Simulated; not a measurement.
input.yaml

```yaml
crystal:
  lattice:
    - [2.6688943703, 0.0, 0.0]
    - [-1.3344471852, 2.3113303247, 0.0]
    - [0.0, 0.0, 4.7598421443]
  atoms:
    - { symbol: W, position: [0.3333333333, 0.6666666667, 0.25] }
    - { symbol: W, position: [0.6666666667, 0.3333333333, 0.75] }
hamiltonian:
  xc: revpbe
  pseudopotentials:
    kind: paw
    paw:
      W: "pseudopotentials/W.paw"
basis:
  ecutwfc: 420
  fft_grid_basis: typed
kpoints:
  mp_grid: { grid: [15, 15, 7], shift: [0, 0, 0] }
magnetization:
  spin_polarized: false
scf:
  occupations: { method: fermi_dirac, width: 0.1 }
  lower_state_search: "off"
output:
  stress: true
```

Terminal output

```
Engine: dft, aarch64-unknown-linux-gnu
Pseudopotentials: kind: paw
Pseudopotential: W, paw, valence charge 14, recommended cutoff 420 eV (normal) 
Functional definition: revPBE
  parameter kappa = 1.245
  parameter beta = 0.06672455060314922
  exchange = pbe_x(kappa = kappa, mu = beta*pi^2/3)
  correlation = pbe_c(beta = beta)
Crystal: 2 atoms, lattice volume = 29.362 Å³
Basis set: ecut = 420 eV, 573 PW (Γ)
Bands: 18, of which v1, the nominal top of the filled ones, is band 14 counted from 1 (13 counted from 0)
Symmetry: 24 space group operations
Space group: P63/mmc (ITA 194), of the structure as read, at distance tolerance 3.1e-5 Å
k-points: 108 of 1575
Non-local potential: W, projectors of the file, l = 0: 3, l = 1: 2, l = 2: 2, l = 3: 1
PAW form: soft (Blöchl's): semilocal exchange-correlation on the pseudo side does not see the compensation charge
PAW frozen core: W, regenerated for the run's functional, and the local potential with it (the file was generated under x = pbe(κ = 0.804, μ = 0.2195149727645171), c = pbe(β = 0.06672455060314922))
PAW one-centre angular grid: W, 590 points (default); XC on 64 Gauss nodes
Initial density: superposition of atomic densities (neutral atoms: chi_scale 0, normalization atom), corrected by the library's trained network
Initial wavefunctions: pseudopotential atomic-orbital guess
Functional: x = revpbe(κ = 1.245, μ = 0.2195149727645171), c = pbe(β = 0.06672455060314922)
SCF iter   1: F=—  HF=-20786.301169 eV  |F-HF|=—  |Δ(HF+E_count)|=         —  Δρ=8.26e-3  dr2=1.71e-2  ethr=1.77e-3  ⟨swp⟩=5.0  Hψ=8337  notcnv=0
SCF iter   2: F=—  HF=-20786.299036 eV  |F-HF|=—  |Δ(HF+E_count)|=   2.13e-3  Δρ=5.33e-3  dr2=7.36e-3  ethr=6.11e-5  ⟨swp⟩=1.0  Hψ=2808  notcnv=0
SCF iter   3: F=—  HF=-20786.297189 eV  |F-HF|=—  |Δ(HF+E_count)|=   1.85e-3  Δρ=3.32e-4  dr2=1.22e-5  ethr=2.63e-5  ⟨swp⟩=2.0  Hψ=2604  notcnv=0
SCF iter   4: F=—  HF=-20786.297194 eV  |F-HF|=—  |Δ(HF+E_count)|=   5.02e-6  Δρ=8.69e-5  dr2=1.42e-6  ethr=4.37e-8  ⟨swp⟩=2.0  Hψ=3524  notcnv=0
iter 5 did not close the SCF: its close was put off for the readings that it lacked (scf_convergence_deferred on its scf_iter line)
SCF iter   5: F=-20786.297194 eV  HF=-20786.297194 eV  |F-HF|=2.14e-8  |Δ(HF+E_count)|=   2.72e-7  Δρ=1.65e-5  dr2=2.00e-8  ethr=5.06e-9  ⟨swp⟩=3.0  Hψ=3770  notcnv=0
SCF iter   6: F=-20786.297194 eV  HF=-20786.297194 eV  |F-HF|=1.82e-11  |Δ(HF+E_count)|=   2.25e-8  Δρ=1.87e-6  dr2=4.09e-10  ethr=7.14e-11  ⟨swp⟩=2.0  Hψ=6387  notcnv=0
SCF 1 converged in 6 iterations: F = -20786.297194 eV  dr2 = 4.09e-10
SCF converged after 6 iterations
Free energy (F): -20786.297194 eV
Harris-Foulkes:  -20786.297194 eV  (|F-HF|=1.82e-11)
Internal energy: -20786.233356 eV  (E = F + TS)
E sigma→0 (E₀):  -20786.265275 eV
Entropy (-TS):   -0.063838 eV (-31.919 meV/atom)
Fermi energy:    24.349946 eV
--- Per-component energies (eV) ---
  E_band       = -103.391021
  E_kinetic    = 911.058097
  E_local      = -1100.922027  (includes V_loc(G=0)·N_el)
  E_nonlocal   = 2.053446
  E_hartree    = 408.032821
  E_xc         = -537.524296
  E_vxc        = -481.714188  (∫ρ·V_xc dr)
  E_paw        = -17143.805389  (= ΣΔE_a)
  E_vpaw       = -249.932438  (= ΣTr[D̂ρ^β])
  E_aug_tail   = -0.000116  (compensation charges beyond the density's cutoff)
  E_ewald      = -3325.100886
  E_core_change = -0.025006  (= ΣΔE_core)
  E_smearing   = -0.063838  (= −TS)
  E_closure    = -0.000000  (closes the sum)
  Σ components = -20786.297194   (vs F -20786.297194, Δ=0.00e0)
--- Stress (GPa, compression-positive) ---
       48.333999       0.000000      -0.000000
        0.000000      48.333999      -0.000000
       -0.000000      -0.000000      38.845194
  P = ⅓ Tr σ = 45.1711 GPa (451.711 kbar)
```

Run time: the revPBE equation of state behind this (2 atoms in its input) needed 1.4 s (wall time) on 2 threads of Arm Neoverse V1. The host was shared, so the time is rough. The program was a development build.
